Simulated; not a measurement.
## Two states of CdCuF4

```yaml
crystal:
  lattice:
    - [0.18907, 5.39080, -0.06534]
    - [5.25980, 0.18907, -0.04500]
    - [2.76802, 2.85322, -4.97788]
  atoms:
    - { symbol: Cd, position: [0.16614, 0.25080, 0.53716] }
    - { symbol: Cd, position: [0.76377, 0.77684, 0.47438] }
    - { symbol: F, position: [0.48222, 0.01311, 0.02629] }
    - { symbol: Cu, position: [0.99557, 0.47504, 0.00599] }
    - { symbol: F, position: [0.80703, 0.29097, 0.76954] }
    - { symbol: F, position: [0.27385, 0.44046, 0.77747] }
    - { symbol: Cu, position: [0.41599, 0.94607, 0.73720] }
    - { symbol: F, position: [0.94760, 0.81826, 0.74341] }
    - { symbol: F, position: [0.67449, 0.54597, 0.23592] }
    - { symbol: F, position: [0.15915, 0.67070, 0.27660] }
    - { symbol: F, position: [0.05819, 0.17338, 0.24216] }
    - { symbol: F, position: [0.56939, 0.09833, 0.24511] }
```

Method: PBE, with U_eff = 6.41 eV on Cu d (all-electron-ortho-atomic projectors); PAW, plane waves to 420 eV, 4×4×4 (shifted by 0, 0.5, 0.5 steps) mesh, fermi-dirac occupations (width 0.1 eV), atoms fixed. The cell carries a charge of +1 e on a uniform background.

State A: F3 up, Cu4 down (collinear spin). State B: F3 up, Cu4 up (collinear spin).

**Question.** Which state is lower, and how do they differ?

**Answer.** State A is lower by 1.7 meV an atom at zero smearing; in free energy at this smearing B lies +1.2 meV an atom from A. So small a gap isn't resolved on this mesh where a state is a metal.

```
state  free energy (meV/atom)  largest moment in a small sphere (μB)  net moment (μB/cell)  gap on mesh (eV)  pressure (GPa)  largest force (eV/Å)
    A                     0.0                                   0.71                  0.84             metal             n/a                  8.01
    B                     1.2                                   0.70                  2.08             metal             n/a                  8.04
```

Origin: a cell with a point defect, so it need not be a known compound. Caveats: the k mesh is coarse if the cell is a metal; atoms or cell far from equilibrium; charged cell with a uniform background.

Time and hardware: of two timed runs behind this (inputs of 12 atoms), the shorter took 2.3 min of wall time and the longer 2.5 min, on 2 threads (processor not recorded). The program was a development build.
